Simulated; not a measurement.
Computed with DFT PBE, scalar-relativistic, plane waves, PAW. Settings: cutoff 420 eV, Γ-centred meshes spaced at most about 0.3 Å⁻¹ (2π included), Gaussian smearing. No spin polarisation.

Temperature and zero-point effects are left out.

Two forms of Mg₃CdSe₄ were relaxed alike.

A.

```
Mg Cd Se
1.0
     3.94046    0.00000    0.00000
     0.00000    3.94046    0.00000
     0.00000    0.00000   11.16933
Mg Cd Se
3 1 4
Direct
  0.50000 0.50000 0.25336
  0.00000 0.00000 0.50000
  0.50000 0.50000 0.74664
  0.00000 0.00000 0.00000
  0.00000 0.00000 0.25567
  0.50000 0.50000 0.50000
  0.00000 0.00000 0.74433
  0.50000 0.50000 0.00000
```

B.

```
Mg Cd Se
1.0
     4.28406    0.00000    0.00000
     0.00000    4.28406    0.00000
     0.00000    0.00000   12.03726
Mg Cd Se
3 1 4
Direct
  0.00000 0.00000 0.75461
  0.50000 0.50000 0.00000
  0.00000 0.00000 0.24539
  0.50000 0.50000 0.50000
  0.50000 0.00000 0.12270
  0.00000 0.50000 0.36708
  0.50000 0.00000 0.63292
  0.00000 0.50000 0.87730
```

Problem. Which is lower in energy, and by how much?

Solution. B is lower, by 58 meV/atom. A has Mg and Cd ordered on rock salt sites, space group P4/mmm (No. 123), 21.7 Å³/atom and a gap of 0.39 eV on its mesh; B has Mg and Cd ordered on zinc blende sites, space group P-4m2 (No. 115), 27.6 Å³/atom and a gap of 1.87 eV. Counting Se atoms around Cd and Mg (those within 1.25 times the shortest such distance or 1.15 times the sum of covalent radii), A has Mg 6, Cd 6 and B has Mg 4, Cd 4. The lower one is the more open, so pressure narrows the difference. In A, Mg on a site of symmetry 4mm is surrounded by 6 Se at 2.75–2.83 Å; Cd is surrounded by 6 Se at 2.79–2.86 Å; Se on a site of symmetry 4mm has 5 Mg at 2.73–2.79 Å and 1 Cd at 2.86 Å; 3 more sites not described. In B, around Mg on a site of symmetry 2mm lie 4 Se at 2.60 Å; Cd has 4 Se at 2.67 Å; around Se on its first site lie 4 Mg at 2.60 Å; 2 more sites not described. Both come from invented guesses. Shaken at random and relaxed again, B came back.

Kohn–Sham gaps at this level usually fall short of measured ones. Cells without such a test can be saddle points.
